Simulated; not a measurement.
**Heisenberg model of EuS put to the test, calculated with an electronic-structure code**

Space group P-6m2 (No. 187), 2 atoms in the cell of the first input below: a = 4.015 Å, b = 4.015 Å, c = 3.684 Å, α = 90.00°, β = 90.00°, γ = 120.00°.

The structure was started from a prototype and need not be a known phase, relaxed without spin–orbit coupling to zero pressure (pressure 0.0 GPa with this functional, without spin–orbit coupling). Functional: PBEsol+U (Eu 6 eV).

The couplings come from the ferromagnetic state by the force theorem with constrained moments:

```yaml
crystal:
  lattice:
    - [4.0148442666, 0.0, 0.0]
    - [-2.0074221333, 3.4769571271, 0.0]
    - [0.0, 0.0, 3.6842026649]
  atoms:
    - { symbol: Eu, position: [0.0, 0.0, 0.0], spin: 7.55 }
    - { symbol: S, position: [0.6666666667, 0.3333333333, 0.5] }
basis:
  ecutwfc: 420
  ecutrho_ratio: 4
kpoints:
  mp_grid: { grid: [8, 8, 6] }
  band_path:
    path:
      - [[0.0, 0.0, 0.0], [0.5, 0.0, 0.0], [0.33333333, 0.33333333, 0.0], [0.0, 0.0, 0.0], [0.0, 0.0, 0.5], [0.5, 0.0, 0.5], [0.33333333, 0.33333333, 0.5], [0.0, 0.0, 0.5]]
      - [[0.5, 0.0, 0.5], [0.5, 0.0, 0.0]]
      - [[0.33333333, 0.33333333, 0.5], [0.33333333, 0.33333333, 0.0]]
    npoints: 6
hamiltonian:
  xc: pbesol
  hubbard: { sites: [{ species: Eu, l: f, u_eff: 6.0 }] }
scf:
  occupations: { method: gaussian, width: 0.05 }
  lower_state_search: "off"
output:
  forces: true
  stress: true
  eigenvalues: true
  populations: true
  hubbard: { sites: [{ species: Eu, l: f }] }
  eigenstates:
    nscf_kmesh: { grid: [8, 8, 6] }
    top_band: c34
    exchange_couplings: { magnetic: [{ site: 0 }], antisymmetric: true }
    magnetocrystalline_anisotropy: {}
magnetization:
  spin_polarized: true
checkpoint:
  read: start.run
  write: ck
  compress: false
  write_wavefunctions: false
  write_every: 100000
```

```bash
dft run input.yaml --threads 4 --pin off --max-ram 9216MiB --backend cpu --events-out ev --progress --plain --runs-dir out
```

start.run is the saved state of an earlier run of the same cell.

Time: 2.2 min on 4 threads of Intel(R) Xeon(R) Platinum 8259CL CPU @ 2.50GHz (Skylake/Cascade Lake), on a shared host, peak memory 1.9 GiB.

Couplings between Eu atoms, for E = −Σ(i≠j) J_ij e_i·e_j with unit vectors (each pair counted twice):

```json
{"distance (Å)": "3.684", "neighbours": "2", "J (meV)": "1.008"}
{"distance (Å)": "4.015", "neighbours": "6", "J (meV)": "0.778"}
{"distance (Å)": "5.449", "neighbours": "12", "J (meV)": "-0.045"}
{"distance (Å)": "6.954", "neighbours": "6", "J (meV)": "0.005"}
{"distance (Å)": "7.368", "neighbours": "2", "J (meV)": "-0.011"}
{"distance (Å)": "7.870", "neighbours": "12", "J (meV)": "0.014"}
{"distance (Å)": "8.030", "neighbours": "6", "J (meV)": "-0.001"}
{"distance (Å)": "8.391", "neighbours": "12", "J (meV)": "-0.001"}
{"distance (Å)": "8.835", "neighbours": "12", "J (meV)": "0.001"}
{"distance (Å)": "10.132", "neighbours": "12", "J (meV)": "0.001"}
```

12 shells out to 10.9 Å enter the sums below; those further out add -0.02 meV to J(0).

Q: All couplings of one atom add up to J(0) = 6.31 meV. What is the mean-field ordering temperature?

A: k_B T = (2/3) J(0), so T = 48.8 K; the program prints 48.8 K, and 33.2 K in Tyablikov's decoupling. Mean field leaves out fluctuations and so overshoots the model's own ordering temperature. The couplings also hang on U, so neither figure predicts a measured one.

At rigid moments, leaving out the upper third of the empty bands moves a coupling by up to 25 % of the largest.

Q: What energy per Eu above the ferromagnet does the model give for the order with wave vector q = (0.000, 0.000, 0.500) in units of the reciprocal cell vectors?

A: E(q) − E(0) = Σ J_ij (1 − cos q·R_ij). The shells that add most, as J × Σ(1 − cos): 1.008 × 4.00 at 3.68 Å, -0.045 × 24.00 at 5.45 Å, 0.014 × 24.00 at 7.87 Å, 0.001 × 24.00 at 8.84 Å, and -0.01 meV from the 8 other shells kept; in all 3.30 meV.

Each order was then solved self-consistently. The input for the first:

```yaml
crystal:
  lattice:
    - [4.0148442666, 0.0, 0.0]
    - [-2.0074221333, 3.4769571271, 0.0]
    - [0.0, 0.0, 7.3684053297]
  atoms:
    - { symbol: Eu, position: [1.0, 1.0, 0.0], spin: 7.0 }
    - { symbol: S, position: [0.6666666667, 0.3333333333, 0.25] }
    - { symbol: Eu, position: [1.0, 1.0, 0.5], spin: -7.0 }
    - { symbol: S, position: [0.6666666667, 0.3333333333, 0.75] }
basis:
  ecutwfc: 420
  ecutrho_ratio: 4
kpoints:
  mp_grid: { grid: [8, 8, 3] }
hamiltonian:
  xc: pbesol
  hubbard: { sites: [{ species: Eu, l: f, u_eff: 6.0 }] }
scf:
  occupations: { method: gaussian, width: 0.05 }
  lower_state_search: "off"
output:
  forces: true
  stress: true
  eigenvalues: true
  populations: true
  hubbard: { sites: [{ species: Eu, l: f }] }
  write_density: true
  write_potential: true
  elf: true
  volumetric_format: npy
magnetization:
  spin_polarized: true
checkpoint:
  read: start.run
  write: ck
  compress: false
  write_wavefunctions: false
  write_every: 100000
```

```bash
dft run input.yaml --threads 4 --pin off --max-ram 9216MiB --backend cpu --events-out ev --progress --plain --runs-dir out
```

start.run is the saved state of an earlier run of the same cell.

Time: 6.9 s on 4 threads of Intel(R) Xeon(R) Platinum 8259CL CPU @ 2.50GHz (Skylake/Cascade Lake), on a shared host, peak memory 0.58 GiB.

Total energies count from the ferromagnet on the 8×8×6 mesh, or from a ferromagnetic run in the same doubled cell where its mesh isn't the equal of that (spin moment 6.86 μB).

| order | q | model (meV) | total energies (meV) | largest spin moment (μB) | gap on the mesh (eV) |
| --- | --- | --- | --- | --- | --- |
| collinear order in a doubled cell | 0.000 0.000 0.500 | 3.30 | 2.96 | 6.87 | 1.48 |
| collinear order in a doubled cell | 0.000 0.500 0.000 | 5.77 | 4.95 | 6.87 | 1.29 |
| collinear order in a doubled cell | 0.000 0.500 0.500 | 10.07 | 9.39 | 6.86 | 1.47 |

The model has the sign of the total energies in all 3 rows, and meets their size within a tenth for 1, within a third for 2 more; the largest miss is 0.82 meV. The ferromagnet is the lowest of the states tried, which hold no spiral. The couplings are derived for small turns about the ferromagnet.

Caveats: couplings not converged in the mesh; no spin-orbit coupling, which matters for these elements; not tested for a lower state; state of the open shells carried from another run; the order found in nature may be another, or none; the upper empty bands still move some couplings by over a tenth of the largest.

The ferromagnetic preference rests on the two shortest Eu–Eu shells, along the axis and in the plane. Eu²⁺ has a half-filled 4f shell, and its spin moment hardly changes between the orders, as a Heisenberg description requires. The ferromagnetic exchange probably comes from virtual 4f–5d hopping, with intra-atomic exchange aligning the spins, while superexchange through S 3p opposes it.

The total energies also carry a sign of this competition. Reversing spins along both directions costs more than the two single reversals together. In a pairwise model, that excess can only come from couplings between Eu atoms displaced both in the plane and along the axis, and it requires their net effect to be antiferromagnetic. This supports the negative coupling at 5.449 Å, which is too small to be secure by itself. The model overshoots in every row, possibly because large rotations bring in terms beyond bilinear exchange.

EuS normally adopts the rock-salt structure, also ferromagnetic, but with different Eu–S–Eu paths, so these couplings can't be carried over to it.
